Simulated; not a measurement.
# What DFT gives for LuCd3

```yaml
crystal:
  lattice:
    - [3.55327, 5.26502, -0.01790]
    - [3.55366, -5.26528, -0.01757]
    - [0.02370, 0.00015, -4.77554]
  atoms:
    - { symbol: Cd, position: [0.29855, 0.09859, 0.78587] }
    - { symbol: Cd, position: [0.73077, 0.88473, 0.25387] }
    - { symbol: Cd, position: [0.12812, 0.32967, 0.26722] }
    - { symbol: Cd, position: [0.87983, 0.73339, 0.75137] }
    - { symbol: Lu, position: [0.36494, 0.64202, 0.73072] }
    - { symbol: Lu, position: [0.64850, 0.37932, 0.27574] }
    - { symbol: Cd, position: [0.83328, 0.19095, 0.76802] }
    - { symbol: Cd, position: [0.17794, 0.83032, 0.24469] }
```

The numbers come from plane-wave PAW DFT: r2SCAN, no spin polarisation, 500 eV, 3×3×4 Γ-centred k points, fermi-dirac occupations (width 0.1 eV). Nothing was relaxed.

Which atom feels the largest force, and which way?

The largest is on Cd1: 1.58 eV/Å, components (1.32, -0.41, 0.76). It makes 153° with the line to a nearest neighbour, Cd8 at 2.69 Å, pointing away from it.

What does the stress say?

The pressure is 1.5 GPa (compression positive), so with the atoms held at these fractions the cell would first expand; the forces are large, so a full relaxation may end otherwise. The principal stresses 0.9, 1.2, 2.5 GPa differ, so its shape would change too.

Is it stable against the elements?

-0.20 eV an atom against the elements' usual phases (free molecules for gases, crystals otherwise, with no correction for O₂ or N₂), so it is bound against them; other compounds may still compete. Relaxing would lower it.

Give the Bader charges.

Bader charges in e: Lu +1.49, Cd -0.67 to -0.35. In the mean Lu gives up most and Cd takes most.

Is there a gap?

It is a metal, with about 3.6 states/eV a cell as the mean within 0.25 eV of the Fermi level.

Describe some of the short contacts.

Cd–Cd at 2.69 Å: least valence density 0.31 e/Å³ and ELF 0.23 there. Cd–Lu at 2.99 Å: least valence density 0.18 e/Å³ and ELF 0.16 there. Both are smooth PAW fields, read partly inside the augmentation spheres.

Origin: a known structure type with other elements, at an estimated volume, so it need not be a known compound. Caveats: the k mesh is coarse if the cell is a metal; atoms or cell far from equilibrium.

The run behind this (8 atoms in its input) needed 2.1 min on one thread (processor not recorded). The program was a development build.
